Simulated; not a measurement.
Level of theory: DFT PBE, scalar-relativistic, plane waves, PAW. Cutoff 420 eV, Γ-centred meshes of about 0.25 Å⁻¹ or finer for metals and 0.3 Å⁻¹ for insulators (2π included), Gaussian smearing. No spin polarisation.

All energies are static (0 K, no zero-point motion).

Two forms of Sn₂TeAs₂ were relaxed alike.

A. Space group R-3m (No. 166), trigonal, a = 4.208 Å, c = 25.764 Å. Sn has 3 As at 2.84 Å and 3 Te at 3.16 Å; Te has 6 Sn at 3.16 Å; around As lie 3 Sn at 2.84 Å and 3 As at 2.93 Å.

B. Space group Imm2 (No. 44), orthorhombic, a = 4.186 Å, b = 12.471 Å, c = 6.033 Å. Sn has 3 As at 2.69–2.70 Å and 1 Te at 2.82 Å; Te has 2 Sn at 2.82 Å; As is surrounded by 3 Sn at 2.69–2.70 Å.

Problem. Which form is favoured at zero pressure, and by what margin per atom?

Solution. B is lower, by 33 meV/atom. A has space group R-3m (No. 166), 26.3 Å³/atom and no gap on its mesh; B has space group Imm2 (No. 44), 31.5 Å³/atom and no gap. Counting As or Te atoms around Sn (for each partner element, those within 1.25 times its shortest distance or 1.15 times the sum of covalent radii, where it is the nearest in units of that sum or under 1.3), A has Sn 6 and B has Sn 4. The lower one is the more open, so pressure narrows the difference. Both come from trial cells of a structure search.

These runs have no spin–orbit coupling, which can matter for Te. The zero gap of Imm2 may come from the functional, which often closes small gaps. Cells relaxed within their symmetry can be saddle points.

Run times: of two of the runs behind this (PBE cell relaxation; inputs of 5 atoms), the shorter took 10 min of wall time and the longer 11 min, on one thread of Intel Xeon Platinum 8259CL (Skylake/Cascade Lake). Launch command: `dft run input.yaml --threads 1 --pin off --max-ram 2560MiB --backend cpu --events-out ev --progress --plain --runs-dir out`. The hosts were shared, so the times are rough. The program was a development build.
